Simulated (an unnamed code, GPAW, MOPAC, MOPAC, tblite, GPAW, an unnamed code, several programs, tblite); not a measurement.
# BP (a single layer) from cheap methods to r2SCAN

Aim: run BP as a single layer in vacuum through methods of unlike cost and see what each gets.

Program: MOPAC, tblite, GPAW, the unnamed code (versions at each run). Level of theory: no spin polarisation, static lattice; gaps from single points on the cell relaxed beforehand with r²SCAN. These are calculated values, not measurements.

### Step 1. The structure to begin with

The structure is hexagonal, space group P-6m2 (No. 187). The conventional cell has a = 3.204 Å, b = 3.204 Å, c = 24.600 Å, α = 90.00°, β = 90.00°, γ = 120.00°. B (site symmetry -6m2) has 3 P at 1.85 Å as nearest neighbours. P (site symmetry -6m2) is surrounded by 3 B at 1.85 Å.

As a file:

```cif
data_structure
_symmetry_space_group_name_H-M 'P-6m2'
_symmetry_Int_Tables_number 187
_cell_length_a 3.2038
_cell_length_b 3.2038
_cell_length_c 24.6000
_cell_angle_alpha 90.000
_cell_angle_beta 90.000
_cell_angle_gamma 120.000
_cell_volume 218.67
loop_
_atom_site_label
_atom_site_type_symbol
_atom_site_symmetry_multiplicity
_atom_site_Wyckoff_symbol
_atom_site_fract_x
_atom_site_fract_y
_atom_site_fract_z
_atom_site_occupancy
B1 B 1 c 0.33333 0.66667 0.00000 1
P1 P 1 e 0.66667 0.33333 0.00000 1
```

The cell holds a single layer (honeycomb monolayer) with vacuum along c; the form is built, and need not be the compound's stable one.

### Step 2. PM6 (semi-empirical, MOPAC 23.2.5)

The gap of PM6 and PM7 is a difference of Hartree-Fock-like orbital energies, with no screening; it often comes out too large, and it hangs on the parameters.

The input, run.mop:

```
PM6 1SCF GRADIENTS AUX(PRECISION=6) THREADS=1
crystal as a cluster of 3x3x1 conventional cells

B 0.000000 1 1.849694 1 8.200000 1
P 1.601882 1 0.924847 1 8.200000 1
B -1.601882 1 4.624235 1 8.200000 1
P 0.000000 1 3.699388 1 8.200000 1
B -3.203764 1 7.398776 1 8.200000 1
P -1.601882 1 6.473929 1 8.200000 1
B 3.203764 1 1.849694 1 8.200000 1
P 4.805646 1 0.924847 1 8.200000 1
B 1.601882 1 4.624235 1 8.200000 1
P 3.203764 1 3.699388 1 8.200000 1
B -0.000000 1 7.398776 1 8.200000 1
P 1.601882 1 6.473929 1 8.200000 1
B 6.407528 1 1.849694 1 8.200000 1
P 8.009410 1 0.924847 1 8.200000 1
B 4.805646 1 4.624235 1 8.200000 1
P 6.407528 1 3.699388 1 8.200000 1
B 3.203764 1 7.398776 1 8.200000 1
P 4.805646 1 6.473929 1 8.200000 1
Tv 9.611292 1 0.000000 1 0.000000 1
Tv -4.805646 1 8.323623 1 0.000000 1
```

Command:

```
$ mopac run.mop
```

The log of the run (excerpt; [...] marks lines left out):

```text
[...]
           Empirical Formula: B9 P9  =    18 atoms
[...]
     SCF FIELD WAS ACHIEVED
[...]
                                                       MOPAC v23.2.5 Linux
          FINAL HEAT OF FORMATION =        561.37673 KCAL/MOL =    2348.80022 KJ/MOL
          GRADIENT NORM           =        287.28850          =       67.71455 PER ATOM
          IONIZATION POTENTIAL    =          7.482134 EV
          HOMO LUMO ENERGIES (EV) =         -7.482 -2.955
          NO. OF FILLED LEVELS    =         36
          MOLECULAR WEIGHT        =        376.0538         POINT GROUP:  C2v
          SCF CALCULATIONS        =          1
          WALL-CLOCK TIME         =      0.570 SECONDS
          COMPUTATION TIME        =      0.566 SECONDS
[...]
                             CARTESIAN COORDINATES
   1    B        0.000000000     1.849694000     8.200000000
   2    P        1.601882000     0.924847000     8.200000000
   3    B       -1.601882000     4.624235000     8.200000000
   4    P        0.000000000     3.699388000     8.200000000
   5    B       -3.203764000     7.398776000     8.200000000
   6    P       -1.601882000     6.473929000     8.200000000
   7    B        3.203764000     1.849694000     8.200000000
   8    P        4.805646000     0.924847000     8.200000000
   9    B        1.601882000     4.624235000     8.200000000
  10    P        3.203764000     3.699388000     8.200000000
  11    B       -0.000000000     7.398776000     8.200000000
  12    P        1.601882000     6.473929000     8.200000000
  13    B        6.407528000     1.849694000     8.200000000
[...]
              NET ATOMIC CHARGES AND DIPOLE CONTRIBUTIONS
  ATOM NO.   TYPE          CHARGE      No. of ELECS.   s-Pop       p-Pop       d-Pop
    1          B          -0.411056        3.4111     1.05871     2.35234
    2          P           0.411122        4.5889     1.24721     3.30465     0.03702
    3          B          -0.411495        3.4115     1.05851     2.35299
    4          P           0.411064        4.5889     1.24706     3.30486     0.03702
    5          B          -0.411497        3.4115     1.05850     2.35300
    6          P           0.411111        4.5889     1.24706     3.30481     0.03702
    7          B          -0.410571        3.4106     1.05891     2.35166
    8          P           0.410963        4.5890     1.24706     3.30497     0.03702
    9          B          -0.410527        3.4105     1.05891     2.35161
   10          P           0.410973        4.5890     1.24721     3.30480     0.03702
   11          B          -0.410570        3.4106     1.05892     2.35165
   12          P           0.410920        4.5891     1.24721     3.30485     0.03702
[...]
 * JOB ENDED NORMALLY *
[...]
```

Run time: 0.63 s. Hardware: 1 thread of Arm Neoverse N1, shared host; peak memory 0.015 GiB.

Gap 4.53 eV. The 18 atoms of the cluster fold only a few k-points onto the zone centre, so gap and energy may not be converged in the cluster's size. The energy is far off (a heat of formation of +31 kcal/mol an atom): the parameters don't suit this compound.

### Step 3. PM7 (semi-empirical, MOPAC 23.2.5)

The input, run.mop:

```
PM7 1SCF GRADIENTS AUX(PRECISION=6) THREADS=1
crystal as a cluster of 3x3x1 conventional cells

B 0.000000 1 1.849694 1 8.200000 1
P 1.601882 1 0.924847 1 8.200000 1
B -1.601882 1 4.624235 1 8.200000 1
P 0.000000 1 3.699388 1 8.200000 1
B -3.203764 1 7.398776 1 8.200000 1
P -1.601882 1 6.473929 1 8.200000 1
B 3.203764 1 1.849694 1 8.200000 1
P 4.805646 1 0.924847 1 8.200000 1
B 1.601882 1 4.624235 1 8.200000 1
P 3.203764 1 3.699388 1 8.200000 1
B -0.000000 1 7.398776 1 8.200000 1
P 1.601882 1 6.473929 1 8.200000 1
B 6.407528 1 1.849694 1 8.200000 1
P 8.009410 1 0.924847 1 8.200000 1
B 4.805646 1 4.624235 1 8.200000 1
P 6.407528 1 3.699388 1 8.200000 1
B 3.203764 1 7.398776 1 8.200000 1
P 4.805646 1 6.473929 1 8.200000 1
Tv 9.611292 1 0.000000 1 0.000000 1
Tv -4.805646 1 8.323623 1 0.000000 1
```

Command:

```
$ mopac run.mop
```

The log of the run (excerpt; [...] marks lines left out):

```text
[...]
           Empirical Formula: B9 P9  =    18 atoms
[...]
     SCF FIELD WAS ACHIEVED
[...]
                                                       MOPAC v23.2.5 Linux
          FINAL HEAT OF FORMATION =        258.69685 KCAL/MOL =    1082.38764 KJ/MOL
          GRADIENT NORM           =        343.24440          =       80.90348 PER ATOM
          IONIZATION POTENTIAL    =          7.982547 EV
          HOMO LUMO ENERGIES (EV) =         -7.983 -5.926
          NO. OF FILLED LEVELS    =         36
          MOLECULAR WEIGHT        =        376.0538         POINT GROUP:  C2v
          SCF CALCULATIONS        =          1
          WALL-CLOCK TIME         =      0.523 SECONDS
          COMPUTATION TIME        =      0.524 SECONDS
[...]
              NET ATOMIC CHARGES AND DIPOLE CONTRIBUTIONS
  ATOM NO.   TYPE          CHARGE      No. of ELECS.   s-Pop       p-Pop       d-Pop
    1          B           0.160694        2.8393     0.52464     2.31467
    2          P          -0.160922        5.1609     1.57442     3.45971     0.12679
    3          B           0.160694        2.8393     0.52464     2.31467
    4          P          -0.160922        5.1609     1.57442     3.45971     0.12679
    5          B           0.160694        2.8393     0.52464     2.31467
    6          P          -0.160922        5.1609     1.57442     3.45971     0.12679
    7          B           0.161097        2.8389     0.52478     2.31412
    8          P          -0.160974        5.1610     1.57441     3.45977     0.12680
    9          B           0.161097        2.8389     0.52478     2.31412
   10          P          -0.160974        5.1610     1.57441     3.45977     0.12680
   11          B           0.161097        2.8389     0.52478     2.31412
   12          P          -0.160974        5.1610     1.57441     3.45977     0.12680
[...]
 * JOB ENDED NORMALLY *
[...]
```

It took 0.6 s on 1 thread of Arm Neoverse N1, shared host; peak memory 0.015 GiB.

Gap 2.06 eV. The 18 atoms of the cluster fold only a few k-points onto the zone centre, so gap and energy may not be converged in the cluster's size.

### Step 4. GFN1-xTB (tight binding, tblite 0.8.0)

The input, run.py:

```python
import json
from ase import Atoms
from ase.build import make_supercell
from ase.units import Bohr, GPa, Hartree
from tblite.interface import Calculator

atoms = Atoms(['B', 'P'],
              cell=[[3.2037641, 0.0, 0.0], [-1.60188205, 2.7745411, 0.0], [0.0, 0.0, 24.6]],
              scaled_positions=[[0.333333333, 0.666666667, 0.333333333], [0.666666667, 0.333333333, 0.333333333]],
              pbc=True)
cluster = make_supercell(atoms, [[3, 0, 0], [0, 3, 0], [0, 0, 1]])
calc = Calculator('GFN1-xTB', cluster.numbers, cluster.positions / Bohr, lattice=cluster.cell[:] / Bohr, periodic=cluster.pbc)
calc.set('temperature', 0.02 / Hartree)
calc.set('max-iter', 150)
res = calc.singlepoint()
levels = res.get('orbital-energies') * Hartree
nv = round(res.get('orbital-occupations').sum() / 2)
cells = len(cluster) // len(atoms)
out = {'energy_per_cell': res.get('energy') * Hartree / cells, 'homo': levels[nv - 1], 'lumo': levels[nv],
       'stress': (-res.get('virial') * Hartree / cluster.get_volume() / GPa).tolist(), 'charges': res.get('charges')[:len(atoms)].tolist(), 'electrons': 2 * nv / cells}
json.dump(out, open('results.json', 'w'))
for key, value in out.items():
    print(key, value)
```

Command:

```
$ python run.py
```

The log of the run:

```text
------------------------------------------------------------
  cycle        total energy    energy error   density error
------------------------------------------------------------
      1     -36.14782161035  -3.6553468E+01   6.5920744E-01
      2     -36.16039486837  -1.2573258E-02   4.0749479E-01
      3     -36.12321765837   3.7177210E-02   9.8878165E-02
      4     -36.16673982126  -4.3522163E-02   1.3195693E-03
      5     -36.16673830316   1.5180934E-06   1.2455112E-03
      6     -36.16673990085  -1.5976837E-06   1.1085217E-05
      7     -36.16673990134  -4.9511328E-10   2.7453838E-06
------------------------------------------------------------

energy_per_cell -109.34968007759329
homo -8.605604231177336
lumo -7.887428069092762
stress [[0.9645655081626154, -1.6352723293777315e-07, -1.3372785647890665e-16], [-1.6352723296772082e-07, 0.9645653009189079, -3.659109205050408e-16], [-1.3372785647890665e-16, -3.659109205050408e-16, 0.0003663777047508667]]
charges [0.10430980155529612, -0.10431108439131567]
electrons 8.0
```

Gap 0.72 eV. The 18 atoms of the cluster fold only a few k-points onto the zone centre, so gap and energy may not be converged in the cluster's size.

(Part 1 of 2 ends here.)
